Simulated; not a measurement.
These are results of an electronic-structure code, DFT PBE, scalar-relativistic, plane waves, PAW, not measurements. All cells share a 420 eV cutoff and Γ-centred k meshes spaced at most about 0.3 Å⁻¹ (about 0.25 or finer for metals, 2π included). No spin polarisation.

Temperature and zero-point effects are left out.

**Question.** Which of these relaxed structures of TaMo₂Au₂ is the lowest in energy?
A. Space group P4/mbm (No. 127), tetragonal, a = 7.064 Å, c = 3.533 Å. Around Ta lie 4 Au at 2.75 Å, 8 Mo at 3.17 Å and 2 Ta at 3.53 Å; around Mo lie 6 Au at 2.67–2.76 Å, 4 Ta at 3.17 Å and 1 Mo at 3.31 Å; Au is surrounded by 6 Mo at 2.67–2.76 Å, 1 Au at 2.67 Å and 2 Ta at 2.75 Å.
B. Space group I4/mmm (No. 139), tetragonal, a = 3.830 Å, c = 12.747 Å. Ta has 8 Mo at 2.93 Å; Mo has 1 Mo at 2.23 Å, 4 Au at 2.82 Å and 4 Ta at 2.93 Å; around Au lie 4 Au at 2.71 Å and 4 Mo at 2.82 Å.

**Answer.** B. The other, A, lies 35 meV/atom higher. Counting all near atoms (those within 1.25 times the shortest distance at each site; a plus sign parts nearer from farther groups): B has Ta 8, Mo 1, Au 8; A has Ta 4+8, Mo 6+5, Au 9. Both come from invented guesses. The lowest form computed isn't among them: it has space group P-3m1 (No. 164), 17.5 Å³/atom and lies 260 meV/atom below the best shown. Even the lowest of the cells shown lies +0.48 eV/atom against the elements.

Spin–orbit coupling, which can matter for Au and Ta, is left out. Cells relaxed within their symmetry can be saddle points. Some types were kept out of the candidates beforehand, so the set may lack a known form.
